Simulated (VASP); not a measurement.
Set up this calculation in VASP 6.6.1, as the native input.

| Item | Value |
| --- | --- |
| Task | relaxation of the atoms |
| Functional | r2SCAN |
| Potentials or basis | VASP PAW PBE potentials, release 64 (F) |
| Cutoff | 520 eV |
| k mesh | 1 × 1 × 1 |
| Occupations | gaussian, width 0.02 eV |
| Spin | no spin polarisation |
| Further INCAR settings | ALGO = Normal; EDIFF = 1e-07; ISYM = 0; IBRION = 2; EDIFFG = -0.005; NSW = 90 |

The structure of F2 lies in POSCAR:

```
F
1.0
   10.0000000000      0.0000000000      0.0000000000
    0.0000000000     10.5000000000      0.0000000000
    0.0000000000      0.0000000000     11.0000000000
F
2
Direct
    0.5000000000      0.5000000000      0.4359090900
    0.5000000000      0.5000000000      0.5640909100
```

One way to write it, as run:

INCAR

```
  PREC = Accurate
  ENCUT = 520
  EDIFF = 1E-7
  ISMEAR = 0
  SIGMA = 0.02
  LREAL = F
  LASPH = T
  NELM = 60
  ALGO = Normal
  ISIF = 2
  LWAVE = F
  LCHARG = F
  METAGGA = R2SCAN
  LMIXTAU = T
  IBRION = 2
  NSW = 90
  EDIFFG = -0.005
  ISYM = 0
```

KPOINTS

```
regular mesh
0
Gamma
  1 1 1
```

Potentials or basis: VASP PAW PBE potentials, release 64 (F).

The run is started by

```bash
$ cat potpaw_PBE.64/F/POTCAR > POTCAR
$ mpirun -np 1 vasp_std > vasp.out
```

Results of the run:

```
Energy gained by relaxing       : 0.0 meV/atom
Ionic steps                     : 4
Gap between the frontier levels : 4.48 eV
```

Run time: 20 min on 1 thread of Intel(R) Xeon(R) Platinum 8259CL CPU @ 2.50GHz (Skylake/Cascade Lake), with other jobs on the host, peak memory 1.3 GiB.
